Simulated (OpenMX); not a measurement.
HfGe:

```
Hf Ge
1.0
     3.59577    0.00000    0.00000
     0.00000    3.59577    0.00000
     0.00000    0.00000    3.59577
Hf Ge
1 1
Cartesian
  0.0000 0.0000 0.0000
  1.7979 1.7979 1.7979
```

The cell was built by a generator and needn't be a form met in nature.

Base run:

- Program: OpenMX 3.8.5
- Functional: LDA
- Potentials or basis: OpenMX 2013 LDA set, Hf7.0-s3p2d2f1, Ge7.0-s3p2d2, grid cutoff 400 Ry
- k mesh: 5 × 5 × 5
- Occupations: fermi-dirac, width 0.05 eV
- Spin: no spin polarisation

Its results: pressure -20.7 GPa.

**Question.** The run is repeated on the same cell with these changes: functional from LDA to PBE; potentials or basis from OpenMX 2013 LDA set, Hf7.0-s3p2d2f1, Ge7.0-s3p2d2, grid cutoff 400 Ry to OpenMX 2013 PBE set, Hf7.0-s3p2d2f1, Ge7.0-s3p2d2, grid cutoff 400 Ry. What comes out?

**Answer.** Pressure -15.5 GPa.

Caveats: the basis of atomic orbitals isn't converged, which shifts pressures, moduli and gaps.

Wall times with 2 atoms in the input: LDA band structure, 3.2 min; PBE band structure, 3.2 min. They ran on one thread of Intel Xeon Platinum 8488C (Sapphire Rapids). The times give a sense of scale, and aren't a controlled comparison. The hosts were shared with other jobs, which can slow a run.
